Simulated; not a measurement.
Input and command of a calculation (plane waves; scalar-relativistic PAW potentials unless the input names others):

```yaml
crystal:
  lattice:
    - [2.4129110363, 1.3930948364, 4.5990542902]
    - [-2.4129110363, 1.3930948364, 4.5990542902]
    - [0.0, -2.7861896727, 4.5990542902]
  atoms:
    - { symbol: Ba, position: [0.0546755197, 0.0546755197, 0.0546755197] }
    - { symbol: C, position: [0.2602348547, 0.2602348547, 0.2602348547] }
    - { symbol: C, position: [0.3517896256, 0.3517896256, 0.3517896256] }
basis:
  ecutwfc: 420
kpoints:
  mp_grid: { grid: [6, 6, 6] }
hamiltonian:
  xc: pbe
  pseudopotentials: { kind: nc }
scf:
  occupations: { method: gaussian, width: 0.02 }
  max_iter: 75
output:
  forces: true
  eigenvalues: true
  stress: true
relax:
  adjacent_minimum: "off"
  f_tol: 0.01
  max_steps: 80
  cell: { stress_tol: 0.05 }
magnetization:
  spin_polarized: true
  spin_orbit: true
```

```bash
dft run input.yaml --threads 1 --pin off --max-ram 2560MiB --backend cpu --events-out ev --progress --plain --runs-dir out
```

Q: What will the program do with this input?

A: The program refuses it, because of spin-orbit coupling on scalar files and without noncollinear: true (magnetization: not typed → {"spin_polarized": true, "spin_orbit": true}; hamiltonian.pseudopotentials: not typed → {"kind": "nc"}). Without those keys it is accepted.

Abridged log:
```
Error: 2 input errors — fix all and re-run
  1. inconsistent input (magnetization.spin_orbit, magnetization.noncollinear): true requires noncollinear: true — spin–orbit coupling acts on 2-spinor wavefunctions; set both flags
  2. inconsistent input (magnetization.spin_orbit, hamiltonian.pseudopotentials.kind): true requires a fully-relativistic hamiltonian.pseudopotentials.kind (nc_fr or paw_fr), or kind: all_electron without datasets and paw, which then solves Dirac's equation on LAPW. paw_fr resolves this project's PAW files (source: dft) by j as it reads them
```